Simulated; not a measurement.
Theory: DFT PBE, scalar-relativistic, plane waves, PAW. Cutoff 420 eV, Γ-centred meshes of about 0.25 Å⁻¹ or finer for metals and 0.3 Å⁻¹ for insulators (2π included), Gaussian smearing. No spin polarisation.

These are static total energies at zero pressure.

Two forms of Al₃BP₄ were relaxed alike.

1. Space group P-4m2 (No. 115), tetragonal, a = 3.689 Å, c = 10.842 Å. Al on a site of symmetry 2mm has 4 P at 2.34–2.36 Å; Al on a site of symmetry -4m2 is surrounded by 4 P at 2.34 Å; B has 4 P at 2.13 Å; P on its first site is surrounded by 2 B at 2.13 Å and 2 Al at 2.36 Å; P on its second site is surrounded by 4 Al at 2.34 Å.

2. Space group P-43m (No. 215), cubic, a = 5.277 Å. Al is surrounded by 4 P at 2.37 Å; B has 4 P at 2.06 Å; P has 1 B at 2.06 Å and 3 Al at 2.37 Å.

Problem. Which would you expect to be lower, and how large is the difference?

Solution. Cell 2 is lower, by 23 meV/atom. Cell 1 has Al and B ordered on zinc blende sites, space group P-4m2 (No. 115), 18.4 Å³/atom and a gap of 0.97 eV on its mesh; cell 2 has Al and B ordered on zinc blende sites, space group P-43m (No. 215), 18.4 Å³/atom and a gap of 1.04 eV. Both come from trial cells of a structure search, whose lowest cell (Pmn2_1, 18.3 Å³/atom) lies 55 meV/atom below the lower of the two.

Kohn–Sham gaps at this level usually fall short of measured ones. Cells relaxed within their symmetry can be saddle points. Some candidate types were left out of the draw beforehand, so a known form may be missing.

Cost: 3 of the runs behind this (PBE cell relaxation; inputs of 8 to 16 atoms) needed 17 to 83 s of wall time each, on one thread of Intel Xeon 6975P-C (Granite Rapids). Launch command: `dft run input.yaml --threads 1 --pin off --max-ram 2560MiB --backend cpu --events-out ev --progress --plain --runs-dir out`. The hosts were shared, so the times are rough. The program was a development build.
